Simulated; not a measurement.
Energy ranking of Si4N structures

The calculation used DFT PBE, scalar-relativistic, plane waves, PAW. All cells share a 420 eV cutoff and Γ-centred k meshes spaced at most about 0.3 Å⁻¹ (about 0.25 or finer for metals, 2π included). Spin is collinear in cells that carry moments; the others ran without spin or lost their moments.

Formation energies are uncorrected and refer to the elements' standard structures at the same level (N₂ as a molecule).

All energies are static (0 K, no zero-point motion). Only the structures computed here compete, so a lower one can exist. For metals, differences of a few meV/atom aren't resolved. The magnetic state reached may not be the lowest.

Invented guesses were relaxed alike, and ends that match in structure, energy and magnetic state were merged. ΔE counts from the first row. Coordination counts Si atoms around N (those within 1.25 times the shortest such distance or 1.15 times the sum of covalent radii; the shortest distance is added where it is long for a bond; a slash parts the counts of unlike sites). The ends were matched against large subsets of the Crystallography Open Database and the Materials Project, so a missing match doesn't prove that a structure is unreported.

| # | reached from | type and space group | atoms | Å³/atom | coordination | ΔE (meV/atom) | gap on mesh (eV) | moments | in databases |
| --- | --- | --- | --- | --- | --- | --- | --- | --- | --- |
| 1 | a relaxed cell, shaken at random and relaxed again | P1 (No. 1) | 10 | 14.1 | N 3/4 | 0 | 0.00 | none | no match |
| 2 | random cell | R3m (No. 160) | 5 | 13.9 | N 4 | 101 | 0.00 | none | no match |
| 3 | CrB4 type (Immm) | Immm (No. 71) | 5 | 16.4 | N 4 | 282 | 0.00 | none | no match |
| 4 | RuRh4 type (R-3m) | R-3m (No. 166) | 5 | 12.4 | N 6 | 400 | 0.00 | none | no match |
| 5 | YbAu4 type (I4/m), changed on relaxing | I4/mmm (No. 139) | 5 | 12.9 | N 8 from 2.3 Å | 644 | 0.00 | none | no match |
| 6 | Co4N type (Pm-3m) | Pm-3m (No. 221) | 5 | 13.2 | N 6 | 644 | 0.00 | none | no match |
| 7 | random cell | P6/mmm (No. 191) | 5 | 15.7 | N 2 | 664 | 0.00 | none | no match |
| 8 | SrAl4 type (I4/mmm) | I4/mmm (No. 139) | 5 | 16.7 | N 18 from 3.1 Å | 1080 | 0.00 | parallel, 1.8 μB | no match |

The lowest: Space group P1 (No. 1), triclinic, a = 2.765 Å, b = 5.722 Å, c = 9.129 Å, α = 97.0°, β = 92.3°, γ = 99.8°. Around Si on its first site lie 1 N at 2.01 Å and 2 Si at 2.43–2.54 Å; Si on its second site has 2 N at 1.72 Å, 1 N at 1.89 Å and 1 Si at 2.35 Å; Si on its third site has 4 Si at 2.43–2.54 Å and 3 Si at 2.75–2.77 Å; Si on its fourth site has 4 Si at 2.35–2.51 Å and 3 Si at 2.75–2.77 Å; N on its first site is surrounded by 3 Si at 1.83–1.89 Å and 1 Si at 2.01 Å; 5 more sites not described. Its energy over the elements is +0.09 eV/atom. A positive value: parting into the elements would lower its energy. An observed structure of this formula, if there is one, may be missing.

```
CELL_PARAMETERS angstrom
2.76518 0.00000 0.00000
-0.97213 5.63837 0.00000
-0.37094 -1.19798 9.04213
ATOMIC_POSITIONS crystal
Si 0.31239 0.13051 0.21452
Si 0.05092 0.63657 0.07771
Si 0.40125 0.44740 0.43881
Si 0.11126 0.77128 0.33247
Si 0.12423 0.07295 0.55737
Si 0.69966 0.68992 0.67653
Si 0.46974 0.33990 0.80627
Si 0.67024 0.98082 0.88620
N 0.17235 0.94088 0.01247
N 0.48797 0.48978 0.99766
```

The second: Space group R3m (No. 160), trigonal, a = 6.706 Å, c = 5.356 Å. Si on a site of symmetry m has 1 N at 1.88 Å and 1 Si at 2.39 Å; around Si on a site of symmetry 3m lie 1 N at 1.78 Å and 3 Si at 2.39 Å; around N lie 4 Si at 1.78–1.88 Å. Counting Si atoms around N, the first has N 3/4 and the second has N 4. The first holds Si–Si nets (shortest 2.35 Å); the second holds Si–Si units of three or more atoms (shortest 2.39 Å). Shaken at random and relaxed again, row 4 falls into row 1, 0.40 eV/atom lower, so it is a saddle point or a shallow minimum. Cells without such a test can be saddle points. Some types were kept out of the candidates beforehand, so the set may lack a known form.
